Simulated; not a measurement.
Level of theory: DFT PBE, scalar-relativistic, plane waves, PAW. All cells share a 420 eV cutoff and Γ-centred k meshes spaced at most about 0.3 Å⁻¹ (about 0.25 or finer for metals, 2π included). No spin polarisation.

Formation energies are uncorrected and refer to the elements' standard structures at the same level. The references include black phosphorus.

These are static total energies at zero pressure. The comparison covers the computed candidates alone. The reference form of P is held partly by dispersion forces, which this level lacks.

A search for LiP₂ gave 6 distinct relaxed structures. Coordination counts P atoms around Li (those within 1.25 times the shortest such distance or 1.15 times the sum of covalent radii, 1.27 where that leaves under three). Cells relaxed within their symmetry can be saddle points.

Question: Which structure of LiP₂ came out lowest?

Answer: The one with space group Pmmn (No. 59), reached from: random cell with space group P2_1/m. It has a = 3.315 Å, b = 7.647 Å, c = 4.157 Å, 17.6 Å³/atom, no gap on the mesh. Around Li lie 8 P at 2.65–2.80 Å and 2 Li at 3.32 Å; P has 2 P at 2.19 Å and 4 Li at 2.65–2.80 Å. Its energy over the elements is −0.31 eV/atom. Whether it is stable depends on the other phases of the system, which aren't compared here. An observed structure of this formula, if there is one, may be missing.

```cif
data_structure
_symmetry_space_group_name_H-M 'Pmmn:1'
_symmetry_Int_Tables_number 59
_cell_length_a 3.3150
_cell_length_b 7.6470
_cell_length_c 4.1575
_cell_angle_alpha 90.000
_cell_angle_beta 90.000
_cell_angle_gamma 90.000
_cell_volume 105.39
loop_
_atom_site_label
_atom_site_type_symbol
_atom_site_symmetry_multiplicity
_atom_site_Wyckoff_symbol
_atom_site_fract_x
_atom_site_fract_y
_atom_site_fract_z
_atom_site_occupancy
Li1 Li 2 a 0.50000 0.50000 0.84697 1
P1 P 4 e 0.00000 0.77825 0.66415 1
```

Question: How much higher is the Immm structure with 17.9 Å³/atom and coordination Li 8 (reached from: NiO2 type (C2/m), changed on relaxing)?

Answer: 253 meV/atom. It has no gap on its mesh. It holds P–P pairs (shortest 2.02 Å).

Question: How much higher is the P4/mbm structure with 17.2 Å³/atom and coordination Li 4 (reached from: 5-, 6-connected net, elements by coordination)?

Answer: 216 meV/atom. It has no gap on its mesh. It holds P–P pairs (shortest 2.15 Å).

Some types were kept out of the candidates beforehand, so the set may lack a known form.
